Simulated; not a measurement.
# ScS: relaxation and properties

The task, for ScS: relax cell and atoms, compute bands, density of states and charges and repeat the electronic structure at other levels of theory.

Computed with an electronic-structure code (DFT PBE, scalar-relativistic, plane waves, PAW, unless a step's input says otherwise).

1 further run of the same task is left out (it didn't finish).

### Step 1. The starting structure

It takes space group Fm-3m (No. 225, cubic). Conventional cell: a = 5.166 Å, b = 5.166 Å, c = 5.166 Å, α = 90.00°, β = 90.00°, γ = 90.00°. Around Sc (site symmetry m-3m) lie 6 S at 2.58 Å. S (site symmetry m-3m) is surrounded by 6 Sc at 2.58 Å.

Coordinates:

```
CELL_PARAMETERS angstrom
0.00000 2.58300 2.58300
2.58300 0.00000 2.58300
2.58300 2.58300 0.00000
ATOMIC_POSITIONS crystal
Sc 0.50000 0.50000 0.50000
S 0.00000 0.00000 0.00000
```

Source of the structure: the Crystallography Open Database.

(A quick probe on a coarse mesh, which set the mesh and smearing, is not shown.)

### Step 3. Full relaxation

The input, input.yaml:

```yaml
crystal:
  lattice:
    - [0.0, 2.583, 2.583]
    - [2.583, 0.0, 2.583]
    - [2.583, 2.583, 0.0]
  atoms:
    - { symbol: Sc, position: [0.5, 0.5, 0.5] }
    - { symbol: S, position: [0.0, 0.0, 0.0] }
basis:
  ecutwfc: 420
kpoints:
  mp_grid: { grid: [14, 14, 14] }
hamiltonian:
  xc: pbe
scf:
  occupations: { method: gaussian, width: 0.1 }
output:
  forces: true
  stress: true
  eigenvalues: true
  write_density: true
  write_potential: true
  elf: true
  volumetric_format: npy
relax:
  adjacent_minimum: "off"
  f_tol: 0.005
  max_steps: 80
  cell: { stress_tol: 0.05 }
```

The run is started by

```
dft run input.yaml --threads 1 --pin off --max-ram 2560MiB --backend cpu --events-out ev --progress --plain --runs-dir out
```

Further runs follow: static run: bands, density of states and charges; the same geometry with r2SCAN; the same geometry with LDA.

What does the calculation give? Wanted: relaxed cell; volume; formation energy; gap; states at the Fermi level; Bader charges (for each run or level that gives them).

The runs gave:

| quantity | value |
| --- | --- |
| relaxed cell (conventional) | a = 5.218 Å, b = 5.218 Å, c = 5.218 Å, α = 90.00°, β = 90.00°, γ = 90.00° |
| space group (0.01 Å) | Fm-3m (No. 225) |
| volume | 17.76 Å³/atom |
| formation energy (elements from runs with the same settings, not shown) | -1.89 eV/atom |
| gap | none (metal) |
| states at the Fermi level | 1.09 per eV per cell |
| Bader charges | Sc +1.56, S -1.56 e |
| gap (r2SCAN) | none (metal) |
| states at the Fermi level (r2SCAN) | 1.04 per eV per cell |
| Bader charges (r2SCAN) | Sc +1.63, S -1.63 e |
| gap (LDA) | none (metal) |
| states at the Fermi level (LDA) | 1.09 per eV per cell |
| Bader charges (LDA) | Sc +1.49, S -1.49 e |

The relaxed volume is 3.0 % larger than at the start. PBE usually gives cells somewhat too large. There is no gap at this level. Of the projected weight within 0.25 eV of the Fermi level, the largest part is Sc 3d (91 %). Bader charges reach 1.6 e, so charge transfer in this metal is strong. All levels find a metal. At this fixed cell LDA gives -7.1 GPa, so it would relax to a smaller volume. The final runs have no spin polarisation, so no magnetic state was tried and one may lie lower.

Wall time of the runs with 2 atoms in the input, where recorded: PBE single point (2 runs), 0.85 to 17 s each; PBE cell relaxation, 13 s; LDA single point, 18 s; r2SCAN single point, 28 s. They ran on one thread of Arm Neoverse V1. This isn't a like-for-like benchmark. The hosts were shared, so the times are rough. The program was a development build.
